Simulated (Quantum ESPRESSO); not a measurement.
An input for Quantum ESPRESSO 7.5 (GdTe):

The input pw.in:

```
&CONTROL
  calculation = 'scf'
  prefix = 'pwscf'
  outdir = './tmp'
  pseudo_dir = './pseudo'
  tprnfor = .true.
  tstress = .true.
  disk_io = 'nowf'
/
&SYSTEM
  ibrav = 0
  nat = 2
  ntyp = 2
  ecutwfc = 55
  ecutrho = 440
  nbnd = 22
  occupations = 'smearing'
  smearing = 'gaussian'
  degauss = 0.00367493
  nspin = 2
  starting_magnetization(1) = 0.3889
  starting_magnetization(2) = 0
  tot_magnetization = 7
  lspinorb = .true.
/
&ELECTRONS
  conv_thr = 8d-08
  electron_maxstep = 80
  mixing_beta = 0.3
  mixing_ndim = 12
/
ATOMIC_SPECIES
Gd   157.2500 Gd.paw.z_18.atompaw.wentzcovitch.v1.2.upf
Te   127.6000 Te_pbe_v1.uspp.F.UPF
CELL_PARAMETERS angstrom
   0.0000000000    3.3958223000    3.3958223000
   3.3958223000    0.0000000000    3.3958223000
   3.3958223000    3.3958223000    0.0000000000
ATOMIC_POSITIONS crystal
Gd     0.0000000000    0.0000000000    0.0000000000
Te     0.2500000000    0.2500000000    0.2500000000
K_POINTS automatic
3 3 3 0 0 0
HUBBARD {ortho-atomic}
U Gd-4f 5.0
```

Potentials or basis: SSSP 1.3 efficiency PBE.

Launch:

```sh
$ OMP_NUM_THREADS=1 pw.x -in pw.in > pw.out
```

Q: What does the program do with it?

A: The run stopped without a result. It printed:

pw.out:

```text
This program is part of the open-source Quantum ESPRESSO suite
     for quantum simulation of materials; please cite
         "P. Giannozzi et al., J. Phys.:Condens. Matter 21 395502 (2009);
         "P. Giannozzi et al., J. Phys.:Condens. Matter 29 465901 (2017);
         "P. Giannozzi et al., J. Chem. Phys. 152 154105 (2020);
     in publications or presentations arising from this work. More details at

     file Gd.paw.z_18.atompaw.wentzcovitch.v1.2.upf: wavefunction(s)  6S 0P 5D 0D 4F 0F renormalized

 %%%%%%%%%%%%%%%%%%%%%%%%%%%%%%%%%%%%%%%%%%%%%%%%%%%%%%%%%%%%%%%%%%%%%%%%%%%%%%
     Error in routine setup (1):
     spin orbit requires a non collinear calculation
 %%%%%%%%%%%%%%%%%%%%%%%%%%%%%%%%%%%%%%%%%%%%%%%%%%%%%%%%%%%%%%%%%%%%%%%%%%%%%%

     stopping ...
```

Run time: the PBE+U single point behind this (2 atoms in its input) lasted 0.27 s of wall time on one thread of Arm Neoverse V1. The host was shared with other jobs, which can slow a run.
